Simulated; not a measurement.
## What DFT gives for Sc₃CdN

```yaml
crystal:
  lattice:
    - [4.28639, -0.00182, -0.01030]
    - [-0.00182, 4.44046, 0.06222]
    - [-0.01030, 0.06222, 4.46755]
  atoms:
    - { symbol: Cd, position: [0.99628, 0.98625, 0.00198] }
    - { symbol: N, position: [0.48066, 0.47620, 0.51743] }
    - { symbol: Sc, position: [0.49748, 0.47867, 0.00572] }
    - { symbol: Sc, position: [0.99555, 0.49398, 0.50043] }
    - { symbol: Sc, position: [0.52754, 0.98247, 0.53518] }
```

Method: r2SCAN, no spin polarisation; PAW, plane waves to 500 eV, 4×4×4 (shifted by 0.5, 0.5, 0.5 steps) mesh, fermi-dirac occupations (width 0.1123 eV), atoms fixed.

Metal or insulator?

Counting bands on this mesh leaves a gap of 0.32 eV, but it is narrow, so a finer mesh and a narrower smearing would have to settle it.

Where is the largest force?

The largest is on Sc5: 1.39 eV/Å, components (-1.11, 0.11, -0.83). It makes 81° with the line to a nearest neighbour, N2 at 2.20 Å.

Is the cell too large or too small?

The pressure is 5.4 GPa (compression positive), so with the atoms held at these fractions the cell would first expand; the forces are large, so a full relaxation may end otherwise. The principal stresses 0.8, 5.6, 9.9 GPa differ, so its shape would change too.

What do density and ELF say about some of the short contacts?

N–Sc at 2.08 Å: least valence density 0.57 e/Å³ and ELF 0.18 there. Cd–Sc at 2.89 Å: least valence density 0.21 e/Å³ and ELF 0.22 there. These are pseudo-fields; inside the PAW spheres they differ from the all-electron ones.

Origin: a known structure type with other elements, at an estimated volume, so it need not be a known compound. Caveats: the k mesh is coarse if the cell is a metal; the gap is not wide against the smearing.

Timing: the run behind this (5 atoms in its input) took 34 s of wall time on one thread (processor not recorded). The program was a development build.
